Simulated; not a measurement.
Method: DFT PBE, scalar-relativistic, plane waves, PAW. Settings: cutoff 420 eV, Γ-centred meshes spaced at most about 0.3 Å⁻¹, and about 0.25 Å⁻¹ or finer for metals (2π included), Gaussian smearing. No spin polarisation.

Each guess is relaxed in cell and atoms at zero pressure, on a coarse mesh first where it starts far from rest and then on a converged one. The steps can't lower the symmetry of the start, but it can rise. Energies are static (0 K, no zero-point motion).

Two unrelaxed guesses for Zr4W:

A.

```xyz
5
Lattice="4.2295 0.0000 0.0000 0.0000 4.2295 0.0000 0.0000 0.0000 4.4318" Properties=species:S:1:pos:R:3 pbc="T T T"
Zr    2.1147    2.1147    2.2779
Zr    0.0000    2.1147    2.1431
Zr    2.1147    2.1147    0.2269
Zr    2.1147    0.0000    2.1431
W     0.0000    0.0000    4.2884
```

B.

```xyz
5
Lattice="4.3718 0.0000 0.0000 0.0000 4.3718 0.0000 0.0000 0.0000 4.3718" Properties=species:S:1:pos:R:3 pbc="T T T"
Zr    2.1859    0.0000    0.0000
Zr    0.0000    2.1859    0.0000
Zr    0.0000    0.0000    2.1859
Zr    0.0000    0.0000    0.0000
W     2.1859    2.1859    2.1859
```

Problem. Where do they end, and which end is lower?

Solution. A ends lower, by 0.85 eV/atom. A: P4mm at 15.9 Å³/atom → P4/mmm at 22.7 Å³/atom; B: Pm-3m at 16.7 Å³/atom → Pm-3m at 24.5 Å³/atom. Counting all near atoms (those within 1.25 times the shortest distance at each site; a plus sign parts nearer from farther groups; a slash parts the counts of unlike sites), the end of A has Zr 4+4/1+8, W 8 and the end of B has Zr 2/6, W 12+8. End of A. Conventional cell: a = 3.848 Å, c = 7.664 Å. Zr on a site of symmetry 4mm has 1 Zr at 2.68 Å, 4 W at 3.03 Å, 4 Zr at 3.15 Å and 4 Zr at 3.85 Å; Zr on a site of symmetry mmm is surrounded by 4 Zr at 2.72 Å, 4 Zr at 3.15 Å and 4 Zr at 3.85 Å; W is surrounded by 8 Zr at 3.03 Å. End of B. Conventional cell: a = 4.967 Å. Zr on a site of symmetry 4/mmm has 2 Zr at 2.48 Å, 4 W at 3.51 Å and 8 Zr at 3.51 Å; around Zr on a site of symmetry m-3m lie 6 Zr at 2.48 Å; around W lie 12 Zr at 3.51 Å.

Ends held by symmetry can be saddle points. Even the lowest of the cells shown lies +0.79 eV/atom against the elements. These runs have no spin–orbit coupling, which can matter for W.

Some candidate types were left out of the draw beforehand, so a known form may be missing.
